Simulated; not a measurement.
## YAs in the F-43m structure: from stress constants e to strain constants d — the program, plane waves and PAW

Space group F-43m (No. 216), 2 atoms in the cell of the first input below: a = 4.576 Å, b = 4.576 Å, c = 4.576 Å, α = 60.00°, β = 60.00°, γ = 60.00°.

The structure was started from a prototype and need not be a known phase, relaxed without spin–orbit coupling to zero pressure (pressure 0.0 GPa with this functional, without spin–orbit coupling). Functional: PBE.

Input:

```yaml
crystal:
  lattice:
    - [0.0, 3.235842716, 3.235842716]
    - [3.235842716, 0.0, 3.235842716]
    - [3.235842716, 3.235842716, 0.0]
  atoms:
    - { symbol: "Y", position: [0.0, 0.0, 0.0] }
    - { symbol: As, position: [0.25, 0.25, 0.25] }
basis:
  ecutwfc: 420
  ecutrho_ratio: 4
kpoints:
  mp_grid: { grid: [10, 10, 10] }
hamiltonian:
  xc: pbe
scf:
  occupations: { method: fixed }
output:
  forces: true
  stress: true
  eigenvalues: true
  polarization: {}
elastic:
  mode: relaxed_ion
  stencil: two_point
```

```bash
dft run input.yaml --threads 4 --pin off --max-ram 9216MiB --backend cpu --events-out ev --progress --plain --runs-dir out
```

Time: 25 s on 4 threads of AMD EPYC 9R45 (Zen 5), on a shared host, peak memory 0.79 GiB.

Elastic constants with relaxed ions (GPa, engineering shears):

```
      xx    yy    zz    yz    xz    xy
xx  53.8  46.8  46.8   0.0   0.0   0.0
yy  46.8  53.8  46.8   0.0   0.0   0.0
zz  46.8  46.8  53.8   0.0   0.0   0.0
yz   0.0   0.0   0.0  10.8   0.0   0.0
xz   0.0   0.0   0.0   0.0  10.8   0.0
xy   0.0   0.0   0.0   0.0   0.0  10.8
```

Proper piezoelectric stress tensor e (C/m²):

```json
{"": "x", "xx": "0.000", "yy": "0.000", "zz": "0.000", "yz": "0.171", "xz": "0.000", "xy": "0.000"}
{"": "y", "xx": "0.000", "yy": "0.000", "zz": "0.000", "yz": "0.000", "xz": "0.171", "xy": "0.000"}
{"": "z", "xx": "0.000", "yy": "0.000", "zz": "0.000", "yz": "0.000", "xz": "0.000", "xy": "0.171"}
```

Signs follow the polarity of the cell as typed: the inverted crystal has all signs reversed.

Question: Which piezoelectric strain constant d is largest in size (symmetry may tie others with it)?

Answer: d = e C⁻¹ gives d(x; yz) = 15.9 pC/N, tied by symmetry with others.

```json
{"": "x", "xx": "0.0", "yy": "0.0", "zz": "0.0", "yz": "15.9", "xz": "0.0", "xy": "0.0"}
{"": "y", "xx": "0.0", "yy": "0.0", "zz": "0.0", "yz": "0.0", "xz": "15.9", "xy": "0.0"}
{"": "z", "xx": "0.0", "yy": "0.0", "zz": "0.0", "yz": "0.0", "xz": "0.0", "xy": "15.9"}
```

Caveats: no phonons were computed, so distortions that enlarge the cell are untested, and the real phase may be another, perhaps a centrosymmetric one without piezoelectricity; one direction is soft, so d depends strongly on the cell and, in layered crystals, on dispersion forces that the functional lacks.

The sizeable d of 15.9 pC/N reflects mechanical compliance more than strong electromechanical coupling: e is a modest 0.171 C/m², but the shear modulus it is divided by is only 10.8 GPa. In this symmetry, polarization couples only to the yz, xz and xy shears. The near-equality of 53.8 and 46.8 GPa, which signals an even softer tetragonal shear, therefore doesn't enter d.

Both weak shear responses probably stem from the bonding. Y is a large, electropositive cation with formally empty d states, and its largely ionic bonds to As offer little of the directional sp³ resistance to bond bending that stiffens classic zinc-blende semiconductors. Such a cation favours six neighbours over four, and YAs is indeed known in the rock-salt structure, whose inversion centre forbids piezoelectricity. The elastic constants do satisfy the cubic stability conditions against small homogeneous strains, but the response belongs to a hypothetical polymorph, not to ordinary YAs. How far electronic and internal-displacement contributions cancel in e can't be read from the total alone.
